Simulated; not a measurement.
# SrMnO3 (Pm-3m): which magnetic order lies lowest

The task here is to estimate one member of a computed series from the others.

Method: DFT r²SCAN, scalar-relativistic, plane waves, PAW.

## The starting structure

It takes space group Pm-3m (No. 221, cubic). Conventional cell: a = 3.803 Å, b = 3.803 Å, c = 3.803 Å, α = 90.00°, β = 90.00°, γ = 90.00°. Sr (site symmetry m-3m) is surrounded by 12 O at 2.69 Å. Around Mn (site symmetry m-3m) lie 6 O at 1.90 Å. O (site symmetry 4/mmm) has 2 Mn at 1.90 Å and 4 Sr at 2.69 Å as nearest neighbours.

Coordinates:

```
Sr Mn O
1.0
     3.80282    0.00000    0.00000
     0.00000    3.80282    0.00000
     0.00000    0.00000    3.80282
Sr Mn O
1 1 3
Direct
  0.50000 0.50000 0.50000
  0.00000 0.00000 0.00000
  0.50000 0.00000 0.00000
  0.00000 0.50000 0.00000
  0.00000 0.00000 0.50000
```

This cell comes from an earlier session at r²SCAN: 10.999 Å³/atom at 0.03 GPa, on a 8×8×8 mesh.

The first run:

The input, input.yaml:

```yaml
crystal:
  lattice:
    - [0.0, 3.8028171088, 3.8028171088]
    - [3.8028171088, 0.0, 3.8028171088]
    - [3.8028171088, 3.8028171088, 0.0]
  atoms:
    - { symbol: Sr, position: [0.25, 0.25, 0.25] }
    - { symbol: Mn, position: [0.0, 0.0, 0.0], spin: 3.0 }
    - { symbol: O, position: [-0.25, 0.25, 0.25] }
    - { symbol: O, position: [0.25, -0.25, 0.25] }
    - { symbol: O, position: [0.25, 0.25, -0.25] }
    - { symbol: Sr, position: [0.75, 0.75, 0.75] }
    - { symbol: Mn, position: [0.5, 0.5, 0.5], spin: 3.0 }
    - { symbol: O, position: [0.25, 0.75, 0.75] }
    - { symbol: O, position: [0.75, 0.25, 0.75] }
    - { symbol: O, position: [0.75, 0.75, 0.25] }
basis:
  ecutwfc: 500
  ecutrho_ratio: 4
kpoints:
  mp_grid: { grid: [6, 6, 6] }
hamiltonian:
  xc: r2scan
scf:
  occupations: { method: gaussian, width: 0.05 }
  lower_state_search: "off"
output:
  forces: true
  stress: true
  eigenvalues: true
  populations: true
magnetization:
  spin_polarized: true
```

Launch:

```console
> dft run input.yaml --threads 4 --pin off --max-ram 10240MiB --backend cpu --events-out ev --progress --plain --runs-dir out
```

Among the steps run: Ferromagnetic, larger cell; Antiferromagnetic, propagation vector (1/2, 1/2, 1/2); Antiferromagnetic, propagation vector (0, 1/2, 1/2); Antiferromagnetic, propagation vector (0, 0, 1/2); No spin polarisation.

One table of the session follows, with a row left open; its other results are not shown here.

It belongs to the step «The orders side by side». 

```
                                                order  above the lowest (meV/atom)  largest moment (μB)  pressure (GPa)  gap on the mesh (eV)
                                        ferromagnetic                         20.7                 2.47             0.0                  0.00
antiferromagnetic, propagation vector (1/2, 1/2, 1/2)                          0.0                 2.40            -1.7                  0.92
  antiferromagnetic, propagation vector (0, 1/2, 1/2)                            ?                    ?               ?                     ?
    antiferromagnetic, propagation vector (0, 0, 1/2)                         11.0                 2.43            -0.7                  0.00
                                 no spin polarisation                        375.7                 0.00            -6.0                  0.00
```

Q: Estimate the row for antiferromagnetic, propagation vector (0, 1/2, 1/2) from the others.

The run gave: above the lowest (meV/atom): 4.1; largest moment (μB): 2.39; pressure (GPa): -1.5; gap on the mesh (eV): 0.40. In the column «above the lowest (meV/atom)» it lies between antiferromagnetic, propagation vector (1/2, 1/2, 1/2) (0.0) and antiferromagnetic, propagation vector (0, 0, 1/2) (11.0).

The first row is the run of the earlier session that started with parallel moments (-1833.9851 eV/atom).

Limits of these values: Only these orders were tried, at zero temperature; the one found in experiment may not be among them. Warnings in the runs' records: stability check not made.

Wall-clock times, where recorded: r2SCAN single point (8 runs, 5 to 10 atoms), 3 to 23 s each; r2SCAN cell relaxation (10 atoms), 41 s. They ran on 4 threads of Intel Xeon at 2.7 GHz. The times give a sense of scale, and aren't a controlled comparison. The hosts were shared, so the times are rough. The program was a development build.
